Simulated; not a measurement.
**Sn7Ir3 — ¹¹⁹Sn Mössbauer parameters**

Cell: an entry of the Crystallography Open Database (COD), its atoms then relaxed with PBE in this cell.

```cif
data_Sn7Ir3
_symmetry_space_group_name_H-M 'Im-3m'
_symmetry_Int_Tables_number 229
_cell_length_a 9.3529
_cell_length_b 9.3529
_cell_length_c 9.3529
_cell_angle_alpha 90.000
_cell_angle_beta 90.000
_cell_angle_gamma 90.000
loop_
_atom_site_label
_atom_site_type_symbol
_atom_site_symmetry_multiplicity
_atom_site_Wyckoff_symbol
_atom_site_fract_x
_atom_site_fract_y
_atom_site_fract_z
Sn1 Sn 12 d 0.2500 0.0000 0.5000
Sn7 Sn 16 f 0.1651 0.1651 0.1651
Ir Ir 12 e 0.3426 0.0000 0.0000
```

One atom of each set is listed; the run and its k-mesh use a cell of 20 atoms with edges of 8.10, 8.10, 8.10 Å.

All values are calculated (DFT, PBE, plane waves and PAW, scalar-relativistic, 420 eV cutoff, Γ-centred 4×4×4 k-points, Fermi–Dirac smearing 0.05 eV), not measured.

Isomer shifts (against SnO₂) follow from the electron density at the nucleus, δ = α(ρ − ρ₀), with α = 0.099 mm s⁻¹ a₀³ and ρ₀ = 183191.44 a₀⁻³ from a line fitted to 8 measured compounds at this level of theory (rms miss 0.12 mm/s). ΔE_Q = ½eQV_zz(1 + η²/3)^½ with Q = -0.132 b for the 23.9 keV state.

**Question.** Give the isomer shift and quadrupole splitting of each Sn site.

**Answer.** 

```json
{"site": "Sn1", "atoms": "6", "first shell": "4 Ir at 2.76 Å; also 4 Sn at 3.31 Å", "ρ − ρ₀ (a₀⁻³)": "19.2", "δ (mm/s)": "1.90", "ΔE_Q (mm/s)": "0.88", "η": "0.00"}
{"site": "Sn7", "atoms": "8", "first shell": "3 Ir at 2.74 Å, 4 Sn at 2.75–3.09 Å", "ρ − ρ₀ (a₀⁻³)": "18.5", "δ (mm/s)": "1.83", "ΔE_Q (mm/s)": "-0.12", "η": "0.00"}
```

The shifts of Sn1, Sn7 are in the range of covalently or intermetallically bonded tin.

With no gap above 0.1 eV, as in a metal, the gradients converge slowly in k; expect changes of a tenth or more on a denser mesh. Without spin–orbit coupling the gradients at and beside Ir can be off by some per cent, at some sites by more.

The run behind this (20 atoms in its input) needed 8.6 min (wall time) on one thread of Arm Neoverse V1. The command was `dft run input.yaml --threads 1 --pin off --max-ram 3072MiB --backend cpu --events-out ev --progress --plain --runs-dir out`. The host was shared with other jobs. The program was a development build.
